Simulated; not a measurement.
Method: DFT PBE, scalar-relativistic, plane waves, PAW. All cells share a 420 eV cutoff and Γ-centred k meshes spaced at most about 0.3 Å⁻¹ (about 0.25 or finer for metals, 2π included). No spin polarisation.

These are static total energies at zero pressure.

Two forms of Cu5SnO2 were relaxed alike.

A.

Space group I4/mmm (No. 139). a = 3.774 Å, b = 3.774 Å, c = 15.291 Å, α = 90.00°, β = 90.00°, γ = 90.00°
```json
{"atom": "Cu", "site": "8g", "symmetry": "2mm.", "x": "0.0000", "y": "0.5000", "z": "0.1447"}
{"atom": "Cu", "site": "2b", "symmetry": "4/mmm", "x": "0.5000", "y": "0.5000", "z": "0.0000"}
{"atom": "Sn", "site": "2a", "symmetry": "4/mmm", "x": "0.0000", "y": "0.0000", "z": "0.0000"}
{"atom": "O", "site": "4e", "symmetry": "4mm", "x": "0.5000", "y": "0.5000", "z": "0.1819"}
```

B.

Space group P6/mmm (No. 191). a = 4.342 Å, b = 4.342 Å, c = 6.166 Å, α = 90.00°, β = 90.00°, γ = 120.00°
| atom | site | symmetry | x | y | z |
| --- | --- | --- | --- | --- | --- |
| Cu | 4h | 3m. | 0.3333 | 0.6667 | 0.8137 |
| Cu | 1a | 6/mmm | 0.0000 | 0.0000 | 0.0000 |
| Sn | 1b | 6/mmm | 0.0000 | 0.0000 | 0.5000 |
| O | 2d | -6m2 | 0.3333 | 0.6667 | 0.5000 |

**Question.** Which form is favoured at zero pressure, and by what margin per atom?

**Answer.** A is lower, by 27 meV/atom. A has space group I4/mmm (No. 139), 13.6 Å³/atom and no gap on its mesh; B has space group P6/mmm (No. 191), 12.6 Å³/atom and no gap. Counting Cu or Sn atoms around O (for each partner element, those within 1.25 times its shortest distance or 1.15 times the sum of covalent radii, where it is the nearest in units of that sum or under 1.3; a plus sign parts groups by distance over the sum of covalent radii), A has O 4 and B has O 2+3. The lower one is the more open, so pressure narrows the difference. In A, around Cu on a site of symmetry 2mm lie 2 O at 1.97 Å, 4 Cu at 2.67 Å, 2 Cu at 2.91 Å and 2 Sn at 2.91 Å; Sn has 4 Cu at 2.67 Å and 8 Cu at 2.91 Å; around O lie 4 Cu at 1.97 Å and 1 Cu at 2.78 Å; 1 more site not described. In B, around Cu on a site of symmetry 3m lie 1 O at 1.93 Å, 1 Cu at 2.30 Å, 3 Cu at 2.51 Å and 3 Cu at 2.76 Å; around Sn lie 6 O at 2.51 Å and 14 Cu at 3.08–3.17 Å; O has 2 Cu at 1.93 Å, 3 Sn at 2.51 Å and 3 O at 2.51 Å; 1 more site not described. Both come from invented guesses. The lowest form computed isn't among them: it has space group P-3m1 (No. 164), 14.1 Å³/atom and lies 79 meV/atom below the best shown.

For metals, differences of a few meV/atom aren't resolved. In I4/mmm, P6/mmm an odd number of electrons in the primitive cell allows no gap without spin; a larger cell or a magnetic state could open one. A magnetic state wasn't ruled out in cells without spin, among them I4/mmm, P6/mmm. No Hubbard U is applied to the 3d shell of Cu. Cells relaxed within their symmetry can be saddle points. Some structure types and database cells were kept out of the candidates from the start, so a known form may be missing.
